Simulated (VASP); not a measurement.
Wanted: the native input for a VASP 6.6.1 run.

| Property | Result |
| --- | --- |
| Task | single point |
| Functional | PBE |
| Potentials or basis | VASP PAW PBE potentials, release 64 (Co) |
| Cutoff | 520 eV |
| k mesh | 6 × 6 × 6 |
| Occupations | gaussian, width 0.1 eV |
| Spin | collinear spin, typed start |
| Starting moments | [3.0, 3.0, 3.0, 3.0] μB |
| Dipole correction | no |
| Further INCAR settings | ALGO = Fast; EDIFF = 1e-06; NBANDS = 30 |

The structure of Co lies in POSCAR:

```
Co
1.0
    1.3926417893     -4.4177458573      0.0000000000
    1.3926417893      4.4177458573      0.0000000000
    0.0000000000      0.0000000000      3.6856622581
Co
4
Direct
    0.0980000000      0.9020000000      0.9100000000
    0.5980000000      0.4020000000      0.5900000000
    0.9020000000      0.0980000000      0.0900000000
    0.4020000000      0.5980000000      0.4100000000
```

The cell was built by a generator and needn't be a form met in nature.

One way to write it, as run:

INCAR

```
SYSTEM = Co
ALGO = Fast
EDIFF = 1E-6
ENCUT = 520
GGA = PE
ISIF = 2
ISMEAR = 0
ISPIN = 2
LASPH = .True.
LCHARG = .False.
LMAXMIX = 4
LORBIT = 11
LREAL = .False.
LWAVE = .False.
MAGMOM = 3 3 3 3
NBANDS = 30
NELM = 150
PREC = Accurate
SIGMA = 0.1
```

KPOINTS

```
k-points
0
Gamma
  6 6 6
  0 0 0
```

Potentials or basis: VASP PAW PBE potentials, release 64 (Co).

The run is started by

```sh
$ cat potpaw_PBE.64/Co/POTCAR > POTCAR
$ mpirun -np 1 vasp_std > vasp.out
```

It gave:

The pressure is 85.4 GPa. The largest force is 10.475 eV/Å. The band gap on the k mesh is none (metal or under the smearing width) and the net moment is 3.69 μB per cell. The site moments are Co +0.89 μB. The valence electrons inside the program's atomic spheres are Co 8.94.

Caveat: the k mesh is coarse (spacing up to 0.39 Å⁻¹), so the values aren't converged; the pressure on the cell as given is tens of GPa; forces of over 1 eV/Å show positions far from the minimum, so gaps and moduli don't describe the material at rest.

Run time: 80 s on 1 thread of Intel(R) Xeon(R) 6975P-C (Granite Rapids), with other jobs on the host, peak memory 0.27 GiB.
